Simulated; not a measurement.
**K2SnH6O6: a short molecular-dynamics run**

A trajectory of K2SnH6O6, a distorted structure with 15 atoms that was not relaxed first: 30 steps of 0.5 fs under a Langevin thermostat at 900 K.

All numbers below are computed with an electronic-structure code (DFT PBE, plane waves, PAW, scalar-relativistic, no spin polarisation).

## (1) Starting point

The cell holds 15 atoms (H6K2O6Sn): a = 5.677 Å, b = 5.693 Å, c = 5.692 Å, α = 70.47°, β = 71.00°, γ = 71.44°.

As a file:

```cif
data_structure
_symmetry_space_group_name_H-M 'P 1'
_symmetry_Int_Tables_number 1
_cell_length_a 5.6765
_cell_length_b 5.6930
_cell_length_c 5.6917
_cell_angle_alpha 70.473
_cell_angle_beta 70.998
_cell_angle_gamma 71.444
_cell_volume 159.32
loop_
_atom_site_label
_atom_site_type_symbol
_atom_site_fract_x
_atom_site_fract_y
_atom_site_fract_z
_atom_site_occupancy
Sn1 Sn 0.99212 0.99131 0.02220 1
H1 H 0.24441 0.35792 0.78724 1
H2 H 0.78319 0.24851 0.35541 1
H3 H 0.36242 0.79216 0.24134 1
H4 H 0.74696 0.64668 0.20577 1
H5 H 0.21204 0.77488 0.64082 1
H6 H 0.64284 0.20124 0.74753 1
K1 K 0.27727 0.27362 0.29666 1
K2 K 0.72312 0.69616 0.71852 1
O1 O 0.31440 0.17666 0.80392 1
O2 O 0.81038 0.30887 0.18885 1
O3 O 0.16609 0.81307 0.27547 1
O4 O 0.71798 0.83171 0.19428 1
O5 O 0.21742 0.69449 0.79711 1
O6 O 0.82428 0.20476 0.68602 1
```

## (2) Dynamics

input.yaml

```yaml
crystal:
  lattice:
    - [3.311869, 1.891331, 4.204416]
    - [-3.326244, 1.872384, 4.2238]
    - [-0.023596, -3.805311, 4.232493]
  atoms:
    - { symbol: Sn, position: [0.992124, 0.991308, 0.022197] }
    - { symbol: H, position: [0.244405, 0.35792, 0.787244] }
    - { symbol: H, position: [0.783187, 0.248507, 0.355415] }
    - { symbol: H, position: [0.362418, 0.792164, 0.241341] }
    - { symbol: H, position: [0.746962, 0.646676, 0.205765] }
    - { symbol: H, position: [0.212042, 0.774877, 0.640818] }
    - { symbol: H, position: [0.642839, 0.20124, 0.747526] }
    - { symbol: K, position: [0.277275, 0.27362, 0.296662] }
    - { symbol: K, position: [0.723118, 0.696161, 0.718525] }
    - { symbol: O, position: [0.314396, 0.176659, 0.803921] }
    - { symbol: O, position: [0.810377, 0.30887, 0.188852] }
    - { symbol: O, position: [0.166087, 0.813071, 0.27547] }
    - { symbol: O, position: [0.717984, 0.83171, 0.194284] }
    - { symbol: O, position: [0.217419, 0.694493, 0.797112] }
    - { symbol: O, position: [0.824282, 0.204757, 0.68602] }
kpoints:
  mp_grid: { grid: [3, 3, 3] }
magnetization:
  spin_polarized: false
scf:
  occupations: { method: tetrahedron }
hamiltonian:
  pseudopotentials: { kind: paw }
  xc: pbe
basis:
  ecutwfc: 420
md:
  timestep: 0.5
  n_steps: 30
  ensemble: nvt_langevin
  temperature: 900.0
  initial_velocities: maxwell_boltzmann
  seed: 676132
```

Launch:

```sh
> dft run input.yaml --threads 2 --pin off --max-ram 2560MiB --backend cpu --events-out ev --progress --plain --runs-dir out
```

The program printed, shortened:

```text
Warning: md: with tetrahedron occupations the Hellmann–Feynman forces and the energy need not agree, and the misfit can accumulate along the trajectory (scf.occupations.method in the input reference, under Limitations); prefer a smearing scheme for the dynamics
Warning: md: disabling space-group detection — thermal motion breaks the input geometry's symmetry, so no spatial operation reduces the k-mesh or symmetrises the density; time reversal is kept, so that k and −k are solved as one point where they differ and the mesh holds both, and exact [...]
Warning: RAYON_NUM_THREADS=2 ignored (pool sized by the plan → 2); use --threads N
band count auto-derived: 53 (N_el = 74.0; filled up to band 37; 52 by the electrons, moments and atoms)
[...]
Pseudopotentials: kind: paw
Pseudopotential: Sn, paw, valence charge 14, recommended cutoff 420 eV (normal), Sn.paw
Pseudopotential: H, paw, valence charge 1, recommended cutoff 420 eV (normal), H.paw
Pseudopotential: K, paw, valence charge 9, recommended cutoff 420 eV (normal), K.paw
Pseudopotential: O, paw, valence charge 6, recommended cutoff 420 eV (normal), O.paw
Functional definition: PBE
[...]
Crystal: 15 atoms, lattice volume = 159.318 Å³
Basis set: ecut = 420 eV, 3107 PW (Γ), exchange–correlation on 80×80×80 points (8 copies of the dense FFT grid, shifted against one another)
Bands: 53, of which v1, the nominal top of the filled ones, is band 37 counted from 1 (36 counted from 0)
Symmetry: 1 space group operations
k-points: 14 of 27 (time reversal used)
[...]
SCF iter   1: F=—  HF=-12602.740439 eV  |F-HF|=—  |Δ(HF+E_count)|=         —  Δρ=1.61e-3  dr2=2.25e-3  ethr=1.77e-3  ⟨swp⟩=7.3  Hψ=3630  notcnv=0  defer=68
[...]
md step     0: t =     0.00 fs  T =   840.0 K  F+E_penalty+E_count = -12602.73381567 eV  E_kin = 1.628676 eV  (8 SCF iters)
[...]
md step     1: t =     0.50 fs  T =   915.2 K  F+E_penalty+E_count = -12602.84256942 eV  E_kin = 1.774533 eV  (8 SCF iters)
[...]
SCF iter   3: F=—  HF=-12603.160492 eV  |F-HF|=—  |Δ(HF+E_count)|=   3.88e-4  Δρ=1.13e-3  dr2=6.61e-4  ethr=4.66e-6  ⟨swp⟩=2.4  Hψ=1177  notcnv=0
```

## (3) The log goes on

Output, continued, shortened:

```text
SCF iter   4: F=—  HF=-12603.160546 eV  |F-HF|=—  |Δ(HF+E_count)|=   5.38e-5  Δρ=5.09e-4  dr2=1.64e-4  ethr=8.93e-7  ⟨swp⟩=3.5  Hψ=1192  notcnv=0
[...]
md step     2: t =     1.00 fs  T =  1057.7 K  F+E_penalty+E_count = -12603.16055689 eV  E_kin = 2.050841 eV  (8 SCF iters)
[...]
md step     9: t =     4.50 fs  T =   888.0 K  F+E_penalty+E_count = -12602.98541941 eV  E_kin = 1.721770 eV  (6 SCF iters)
[...]
md step    16: t =     8.00 fs  T =  1113.8 K  F+E_penalty+E_count = -12603.50666578 eV  E_kin = 2.159576 eV  (6 SCF iters)
[...]
md step    23: t =    11.50 fs  T =  1114.0 K  F+E_penalty+E_count = -12603.42232031 eV  E_kin = 2.159968 eV  (7 SCF iters)
[...]
md step    29: t =    14.50 fs  T =  1016.7 K  F+E_penalty+E_count = -12603.39810692 eV  E_kin = 1.971310 eV  (6 SCF iters)
[...]
Stability not checked: this state was not tested for a lower state beside it, because cold or Methfessel-Paxton smearing, or corrected tetrahedra, fill the levels in a way that the test cannot read (fill_not_monotonic; see scf.lower_state_search)
Free energy (F): -12603.296196 eV
[...]
E sigma→0 (E₀):  -12603.296196 eV
Fermi energy:    3.640612 eV
[...]
--- Forces (eV/Å), atoms counted from 1 ---
  atom   1  Sn     0.90242695     0.96255299     0.80905094
  atom   2  H      1.12099050    -0.00730614    -1.00683565
  atom   3  H     -0.79043904     1.00314748    -1.90307789
  atom   4  H      1.18038642     0.81219732     0.84696741
  atom   5  H     -0.34635237     0.13871252    -0.90946962
  atom   6  H      0.65383414    -2.14353755     2.43577150
  atom   7  H      0.50362096     0.50675286     0.36666317
  atom   8  K      0.57534936     0.32427335     1.07303444
[...]
--- Band table (eV; the first three rows and the last of 14) ---
[...]
--- MD trajectory: 30 steps, t = 0.0 → 15.0 fs ---
  final state: T = 963.2 K   F+E_penalty+E_count = -12603.29619591 eV   E_kin = 1.867501 eV
```

Wall time 2.6 min (2 threads of Intel Xeon Platinum 8488C (Sapphire Rapids), shared host); peak memory 0.51 GiB.

## (4) What the atoms did

The trajectory, every 3 steps (energies from step 0); msd is the mean square displacement from the start, the centre of mass held:

```
time (fs)  T (K)  potential energy change (meV/atom)  msd H (Å²)  msd O (Å²)  msd K (Å²)  msd Sn (Å²)
      0.0    840                                 0.0       0.000       0.000       0.000        0.000
      1.5   1198                               -49.7       0.005       0.000       0.000        0.000
      3.0   1169                               -48.2       0.026       0.001       0.001        0.000
      4.5    888                               -16.8       0.051       0.003       0.002        0.000
      6.0    900                               -16.7       0.070       0.006       0.003        0.000
      7.5   1064                               -42.0       0.077       0.009       0.005        0.000
      9.0   1161                               -58.5       0.079       0.012       0.008        0.001
     10.5   1052                               -43.2       0.081       0.017       0.010        0.001
     12.0   1110                               -49.7       0.084       0.023       0.013        0.002
     13.5   1039                               -55.1       0.089       0.030       0.016        0.002
     15.0    963                               -37.5       0.097       0.037       0.019        0.003
```

time (fs), T (K) and a bar:
```
      0.0        840 
      0.5        915 #####
      1.5       1198 ##########################
      2.0       1255 ##############################
      2.5       1232 ############################
      3.5       1053 ###############
      4.0        941 #######
      4.5        888 ###
      5.0        915 #####
      6.0        900 ####
      6.5        919 ######
      7.0        988 ###########
      8.0       1114 ####################
      8.5       1172 ########################
      9.0       1161 #######################
     10.0       1077 #################
     10.5       1052 ###############
     11.0       1049 ###############
     11.5       1114 ####################
     12.5       1082 ##################
     13.0       1081 #################
     13.5       1039 ##############
     14.5       1017 #############
     15.0        963 #########
```

Pair distribution over the second half of the run:

```csv
r (Å),g H–H,g H–O,g O–O
0.68,0.00,0.00,0.00
0.84,0.00,2.18,0.00
1.00,0.00,10.43,0.00
1.16,0.00,0.94,0.00
1.32,0.00,0.00,0.00
1.48,0.00,0.08,0.00
1.64,0.11,0.57,0.00
1.80,0.92,1.66,0.00
1.96,1.74,1.59,0.00
2.12,1.64,0.00,0.00
2.28,1.58,0.00,0.00
2.44,1.04,0.22,0.05
```

First peaks of g(r) (not always the tallest), and, where a minimum follows, the mean number of second-named atoms round a first-named one up to the next minimum:

```csv
pair,peak (Å),height,minimum (Å),neighbours
H–H,1.96,1.7,-,-
H–O,1.00,10.4,1.32,1.0
```

## (5) Snapshots as a file

Extended XYZ, with forces in eV/Å:

```xyz
15
Lattice="3.312 1.891 4.204 -3.326 1.872 4.224 -0.024 -3.805 4.232" Properties=species:S:1:pos:R:3:forces:R:3 pbc="T T T" time_fs=2.0 T=1255 dE=-0.9035
Sn   -0.015    3.649    8.450   -1.338    6.606   -0.424
H    -0.445   -1.932    5.827   -0.052    0.271    0.591
H     1.747    0.556    5.966    0.467   -1.310    0.772
H    -1.468    1.237    5.848   -0.075    0.361   -0.002
H     0.378    1.810    6.840    0.276    0.257   -0.287
H    -1.922   -0.524    6.770    0.195   -0.647    0.192
H     1.459   -1.215    6.665    0.043   -0.176    0.190
K     0.001   -0.097    3.560    0.029    0.174    0.187
K     0.056   -0.054    9.037   -0.106   -0.139    0.048
O     0.439   -2.147    5.464   -0.179   -0.545   -0.745
O     1.634    1.400    5.537   -0.266    1.546   -1.363
O    -2.153    0.785    5.321    2.851   -2.582    2.355
O    -0.384    2.187    7.337   -1.088   -3.204   -2.173
O    -1.597   -1.343    7.224   -0.934    0.086    0.227
O     2.059   -0.662    7.234    0.176   -0.699    0.432
15
Lattice="3.312 1.891 4.204 -3.326 1.872 4.224 -0.024 -3.805 4.232" Properties=species:S:1:pos:R:3:forces:R:3 pbc="T T T" time_fs=4.5 T=888 dE=-0.2516
Sn   -0.019    3.652    8.447   -0.748    5.312    0.200
H    -0.510   -2.011    5.820    1.801    0.214    0.133
H     1.758    0.442    6.137    0.116    2.692   -1.451
H    -1.497    1.269    5.817    1.708    1.530    1.210
H     0.470    1.774    6.942   -0.682    0.678   -0.330
H    -1.939   -0.461    6.647    1.248   -3.232    1.889
H     1.490   -1.192    6.615    0.249   -0.083    0.737
K    -0.006   -0.105    3.538    0.162    0.269    0.355
K     0.052   -0.042    9.057   -0.142   -0.288   -0.022
O     0.450   -2.161    5.458   -2.018   -0.303   -0.103
O     1.613    1.410    5.563    0.610   -2.419    0.694
O    -2.131    0.771    5.352    0.525   -3.302    0.638
O    -0.376    2.190    7.307   -0.185   -3.083   -1.944
O    -1.584   -1.375    7.227   -1.990    2.736   -1.515
O     2.088   -0.654    7.232   -0.652   -0.720   -0.491
15
Lattice="3.312 1.891 4.204 -3.326 1.872 4.224 -0.024 -3.805 4.232" Properties=species:S:1:pos:R:3:forces:R:3 pbc="T T T" time_fs=6.5 T=919 dE=-0.3414
Sn   -0.025    3.656    8.445   -0.135    4.196    0.691
H    -0.507   -2.067    5.816    1.669    0.440    0.226
H     1.760    0.437    6.214    0.112    2.751   -1.754
H    -1.465    1.350    5.833   -0.161   -0.206   -0.087
H     0.513    1.756    7.013   -0.932    0.753   -0.564
H    -1.921   -0.524    6.623    1.196   -2.699    1.879
H     1.529   -1.180    6.613   -0.198   -0.445    0.379
K    -0.014   -0.112    3.518    0.249    0.308    0.479
K     0.049   -0.033    9.074   -0.145   -0.354   -0.083
O     0.452   -2.170    5.450   -1.891   -0.443   -0.164
O     1.598    1.413    5.584    0.890   -2.514    0.740
O    -2.109    0.754    5.375    1.729   -1.170    1.337
O    -0.367    2.184    7.280    0.004   -2.669   -1.430
O    -1.578   -1.395    7.226   -1.915    2.349   -1.406
O     2.109   -0.654    7.226   -0.472   -0.297   -0.243
15
Lattice="3.312 1.891 4.204 -3.326 1.872 4.224 -0.024 -3.805 4.232" Properties=species:S:1:pos:R:3:forces:R:3 pbc="T T T" time_fs=8.5 T=1172 dE=-0.8666
Sn   -0.030    3.661    8.444    0.362    3.184    0.947
H    -0.456   -2.108    5.820    0.149    0.676    0.722
H     1.764    0.520    6.228   -0.016    2.028   -1.773
H    -1.448    1.422    5.837   -0.886   -1.285   -0.519
H     0.517    1.766    7.066   -0.143    0.242   -0.883
H    -1.860   -0.665    6.674   -0.026    0.561   -0.197
H     1.555   -1.184    6.624   -0.536   -0.577   -0.040
K    -0.022   -0.118    3.499    0.325    0.305    0.607
K     0.047   -0.024    9.090   -0.120   -0.352   -0.131
O     0.449   -2.183    5.440   -0.378   -0.584   -0.667
O     1.586    1.407    5.606    1.038   -1.829    0.309
O    -2.081    0.738    5.404    1.706    0.403    1.000
O    -0.358    2.175    7.256   -0.810   -1.713   -0.675
O    -1.578   -1.412    7.224   -0.630   -0.862    0.874
O     2.127   -0.660    7.220   -0.036   -0.196    0.426
15
Lattice="3.312 1.891 4.204 -3.326 1.872 4.224 -0.024 -3.805 4.232" Properties=species:S:1:pos:R:3:forces:R:3 pbc="T T T" time_fs=10.5 T=1052 dE=-0.6477
Sn   -0.036    3.666    8.442    0.632    2.458    0.891
H    -0.404   -2.121    5.863   -1.106    0.751    1.161
H     1.771    0.666    6.187    0.637   -2.034    0.801
H    -1.453    1.450    5.822   -0.479   -1.118   -0.208
H     0.523    1.792    7.087    0.659   -0.246   -1.039
H    -1.806   -0.774    6.704   -1.718    5.542   -4.005
H     1.551   -1.212    6.642   -0.268   -0.131    0.063
K    -0.029   -0.124    3.481    0.401    0.261    0.751
K     0.047   -0.017    9.106   -0.103   -0.321   -0.177
O     0.443   -2.194    5.429    0.884   -0.607   -1.104
O     1.578    1.399    5.629    0.320    2.121   -2.635
O    -2.046    0.727    5.438    0.674    0.603    0.093
O    -0.352    2.164    7.231   -1.578   -0.791    0.043
O    -1.582   -1.435    7.226    1.154   -5.795    4.783
O     2.142   -0.667    7.213   -0.110   -0.692    0.582
15
Lattice="3.312 1.891 4.204 -3.326 1.872 4.224 -0.024 -3.805 4.232" Properties=species:S:1:pos:R:3:forces:R:3 pbc="T T T" time_fs=13.0 T=1081 dE=-0.8430
Sn   -0.046    3.675    8.441    0.760    1.699    0.730
H    -0.393   -2.103    5.961    0.339    0.459    0.040
H     1.808    0.716    6.208    0.950   -3.190    1.610
H    -1.481    1.423    5.813    1.342    1.055    0.920
H     0.554    1.821    7.064    0.181   -0.092   -1.005
H    -1.803   -0.692    6.596    0.461   -1.122    1.447
H     1.519   -1.252    6.655    0.513    0.607    0.535
K    -0.039   -0.131    3.460    0.502    0.255    0.951
K     0.046   -0.008    9.123   -0.130   -0.332   -0.253
O     0.437   -2.207    5.411   -0.574   -0.249    0.104
O     1.562    1.397    5.646    0.071    3.032   -3.620
O    -2.000    0.709    5.481   -1.561   -1.410   -1.360
O    -0.349    2.154    7.203   -1.067   -0.459    0.612
O    -1.581   -1.477    7.243   -0.844    1.034   -0.704
O     2.157   -0.681    7.202   -0.944   -1.286   -0.007
15
Lattice="3.312 1.891 4.204 -3.326 1.872 4.224 -0.024 -3.805 4.232" Properties=species:S:1:pos:R:3:forces:R:3 pbc="T T T" time_fs=15.0 T=963 dE=-0.5624
Sn   -0.055    3.682    8.441    0.902    0.963    0.809
H    -0.378   -2.049    6.050    1.121   -0.007   -1.007
H     1.867    0.616    6.295   -0.790    1.003   -1.903
H    -1.461    1.420    5.836    1.180    0.812    0.847
H     0.573    1.838    6.986   -0.346    0.139   -0.909
H    -1.789   -0.637    6.531    0.654   -2.144    2.436
H     1.507   -1.259    6.671    0.504    0.507    0.367
K    -0.047   -0.133    3.445    0.575    0.324    1.073
K     0.045   -0.001    9.135   -0.142   -0.323   -0.322
O     0.430   -2.216    5.399   -1.401    0.246    1.168
O     1.547    1.405    5.651    1.875   -1.447   -0.108
O    -1.971    0.689    5.508   -1.567   -1.269   -1.303
O    -0.350    2.142    7.183   -0.505   -0.256    0.882
O    -1.580   -1.505    7.255   -0.941    2.354   -1.849
O     2.165   -0.693    7.192   -1.118   -0.902   -0.179
```

## (6) Outcome

| quantity | value |
| --- | --- |
| length | 30 steps of 0.5 fs |
| temperature, first and last step | 840 and 963 K |
| temperature, second half | mean 1080 K, from 963 to 1172 K |
| potential energy, second half | -49 meV/atom from the start |
| mean square displacement, second half | H 0.084, O 0.021, K 0.012, Sn 0.001 Å² |

What this shows: Against a set 900 K the second half averages 1080 K with a spread of 57 K (in equilibrium 15 atoms would scatter by about 190 K, over a far longer run); the potential energy of that half lies 49 meV/atom under the start, so the atoms have moved to lower-lying arrangements, and the energy set free heats the cell. No atom gets farther than 0.46 Å from its start, with the drift of the whole removed, against a typical distance of 1.9 Å between sites at the start. Settings off the usual here: scf.occupations.width, scf.occupations.method. A run of 15 fs with 15 atoms shows the motion but fixes no equilibrium value. The nuclei move classically, without zero-point motion, which matters most for hydrogen.
